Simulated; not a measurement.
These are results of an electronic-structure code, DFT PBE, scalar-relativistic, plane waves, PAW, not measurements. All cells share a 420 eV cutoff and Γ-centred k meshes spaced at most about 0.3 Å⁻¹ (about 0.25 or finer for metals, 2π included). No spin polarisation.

Temperature and zero-point effects are left out.

Question: Order these relaxed structures of Mg3SiN by energy, lowest first, with the energy over the lowest of them.
A.

```
Mg Si N
1.0
     5.92297    0.00000    0.00000
    -2.96149    5.12944    0.00000
     0.00000    0.00000    3.43667
Mg Si N
3 1 1
Direct
  0.50000 0.00000 0.50000
  0.00000 0.50000 0.50000
  0.50000 0.50000 0.50000
  0.00000 0.00000 0.50000
  0.00000 0.00000 0.00000
```

B.

```
Mg Si N
1.0
     5.73999    0.00000    0.00000
     0.00000    5.73999    0.00000
     0.00000    0.00000    3.33820
Mg Si N
3 1 1
Direct
  0.00000 0.50000 0.00000
  0.50000 0.00000 0.00000
  0.00000 0.00000 0.00000
  0.50000 0.50000 0.50000
  0.50000 0.50000 0.00000
```

Answer: A (0 meV/atom), B (87 meV/atom). Forms: A P6/mmm; B P4/mmm. Counting Mg or Si atoms around N (for each partner element, those within 1.25 times its shortest distance or 1.15 times the sum of covalent radii, where it is the nearest in units of that sum or under 1.3): A has N 2; B has N 2. Both come from invented guesses. The lowest form computed isn't among them: it has the antiperovskite type, space group Pm-3m (No. 221), 15.4 Å³/atom and lies 0.73 eV/atom below the best shown. Even the lowest of the cells shown lies +0.40 eV/atom against the elements.

Cells relaxed within their symmetry can be saddle points. Some structure types and database cells were kept out of the candidates from the start, so a known form may be missing.
